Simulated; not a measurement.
All numbers below come from DFT PBE, scalar-relativistic, plane waves, PAW. Cutoff 420 eV, Γ-centred meshes of about 0.25 Å⁻¹ or finer for metals and 0.3 Å⁻¹ for insulators (2π included), Gaussian smearing. No spin polarisation.

Relaxed structures of SiSn₂B₂N₂, with energies over the first row. Coordination counts B, Si or Sn atoms around N (for each partner element, those within 1.25 times its shortest distance or 1.15 times the sum of covalent radii, where it is the nearest in units of that sum or under 1.3; a plus sign parts groups by distance over the sum of covalent radii).

```json
{"#": "1", "form": "Pm", "sites": "Si 1a; Sn 1a, 1b; B 1b, 1b; N 1b, 1a", "V (Å³/atom)": "17.4", "coordination": "N 3", "ΔE (meV/atom)": "0"}
{"#": "2", "form": "C2/m", "sites": "Si 2a; Sn 4i; B 4i; N 4i", "V (Å³/atom)": "19.2", "coordination": "N 1+1", "ΔE (meV/atom)": "211"}
```

A further structure, relaxed alike:

```cif
data_structure
_symmetry_space_group_name_H-M 'P 1'
_symmetry_Int_Tables_number 1
_cell_length_a 2.9943
_cell_length_b 2.9943
_cell_length_c 11.4295
_cell_angle_alpha 90.000
_cell_angle_beta 90.000
_cell_angle_gamma 120.000
_cell_volume 88.74
loop_
_atom_site_label
_atom_site_type_symbol
_atom_site_fract_x
_atom_site_fract_y
_atom_site_fract_z
_atom_site_occupancy
Si1 Si 0.00000 0.00000 0.50000 1
Sn1 Sn 0.33333 0.66667 0.23084 1
Sn2 Sn 0.66667 0.33333 0.76916 1
B1 B 0.33333 0.66667 0.00654 1
B2 B 0.66667 0.33333 0.99346 1
N1 N 0.33333 0.66667 0.41847 1
N2 N 0.66667 0.33333 0.58152 1
```

Problem. Place it among the others.

Solution. It falls between rows 1 and 2, 52 meV/atom above row 1, with space group P-3m1 (No. 164) and 12.7 Å³/atom. Counting B, Si or Sn atoms around N, this cell has N 4 and row 1 has N 3. This cell holds B–B nets (shortest 1.74 Å); in row 1 the shortest B–B distance is 2.80 Å. Si is surrounded by 6 N at 1.96 Å; Sn has 1 N at 2.14 Å; around B lie 3 B at 1.74 Å; N is surrounded by 3 Si at 1.96 Å and 1 Sn at 2.14 Å.

Even the lowest cell shown lies +0.12 eV/atom against the elements' standard structures at this level. Cells relaxed within their symmetry can be saddle points. Some structure types and database cells were kept out of the candidates from the start, so a known form may be missing.

Wall-clock times, where recorded: PBE cell relaxation (3 runs, 7 atoms), 3.3 to 23 min each on one thread; PBE phonon run, 13 min on 3 threads. They ran on Intel Xeon at 2.5 GHz (Skylake/Cascade Lake). Launch command of the longest: `dft run input.yaml --threads 1 --pin off --max-ram 2560MiB --backend cpu --events-out ev --progress --plain --runs-dir out`. The times give a sense of scale, and aren't a controlled comparison. The hosts were shared with other jobs. The program was a development build.
